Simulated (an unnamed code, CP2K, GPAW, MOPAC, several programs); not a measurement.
**What each method gives for YIn₃N₄ (ordering on wurtzite)**

YIn₃N₄ as one 8-atom ordering (P3m1) on the wurtzite lattice, relaxed with r2SCAN in the unnamed code, was computed with several methods. It is trigonal, P3m1 (No. 156); a = 3.617 Å, c = 11.460 Å in the conventional setting, 16.23 Å³ an atom. Around In lie 4 N at 2.18–2.19 Å; around In lie 4 N at 2.16–2.18 Å; around In lie 4 N at 2.18 Å; around Y lie 4 N at 2.21–2.30 Å; around N lie 4 In at 2.18 Å; around N lie 1 In at 2.16 Å and 3 Y at 2.21 Å; around N lie 3 In at 2.19 Å and 1 Y at 2.30 Å. Values at 0 K without nuclear motion; spin polarisation is off, and the phase may be a hypothetical one.

```
In Y N
1.0
     3.61713    0.00000    0.00000
    -1.80856    3.13253    0.00000
     0.00000    0.00000   11.46001
In Y N
3 1 4
Direct
  0.33333 0.66667 0.00363
  0.33333 0.66667 0.49374
  0.66667 0.33333 0.24854
  0.66667 0.33333 0.74447
  0.33333 0.66667 0.19346
  0.33333 0.66667 0.68250
  0.66667 0.33333 0.43864
  0.66667 0.33333 0.94501
```

Gaps and times are for a single point on this cell; volume and bulk modulus come from each method's own relaxation or energy curve at fixed shape, which is too stiff where a cell has free coordinates or axes. Times are rough, from shared hosts (Arm Neoverse V2), and each method has its own mesh and cell size. A double dagger marks a value from a curve with shape and coordinates held. PM6 (MOPAC), PM7 (MOPAC) treat a cluster of cells at its zone centre, which samples few k points: where these miss a band edge, the gap comes out too large for that reason alone. Gaps from k meshes are read at a limited set of points (mesh, symmetry points, PBE's band edges), so each method's own least gap may be somewhat smaller. xTB and the PM methods were fitted mostly to molecules, and can miss a solid's gap by electronvolts. Minimal bases can be far off for gaps. GLLB-SC's gap includes the derivative discontinuity. d marks a direct gap, i an indirect one (no mark: not told apart), a dash a value that wasn't computed or didn't pass its checks.

```
                          method              kind  gap (eV)  own volume (Å³/atom)  bulk modulus (GPa)  atoms computed  processor time
light PBE (260 eV, its own mesh)  light plane-wave    0.35 i                     –                   –               8           5.7 s
                     PM6 (MOPAC)    semi-empirical      6.62                     –                   –              72               –
                     PM7 (MOPAC)    semi-empirical      4.83                     –                   –              72               –
                             PBE         semilocal    0.41 i                 16.64                118‡               8            25 s
                  PBE/SZV (CP2K)       small basis    0.45 i                16.97‡                119‡               8               –
                          r2SCAN         semilocal    0.68 i                 16.23                133‡               8            50 s
                 PBE/DZVP (CP2K)       small basis    0.40 i                16.82‡                118‡               8               –
                  GLLB-SC (GPAW)   model potential      0.82                     –                   –               8               –
```

Against r2SCAN (0.68 eV) the nearest gap at the points sampled is that of GLLB-SC (GPAW) (+0.14 eV) and the farthest that of PM6 (MOPAC) (+5.94 eV). r2SCAN is only a yardstick of convenience: semilocal gaps usually lie below measured ones, which GLLB-SC and hybrids aim to mend.

Volumes against r2SCAN's: PBE +2.5 %.

Runs without a result: GFN1-xTB (tblite) (single point), GFN2-xTB (tblite) (single point).

The runs are scalar-relativistic, without spin-orbit coupling.
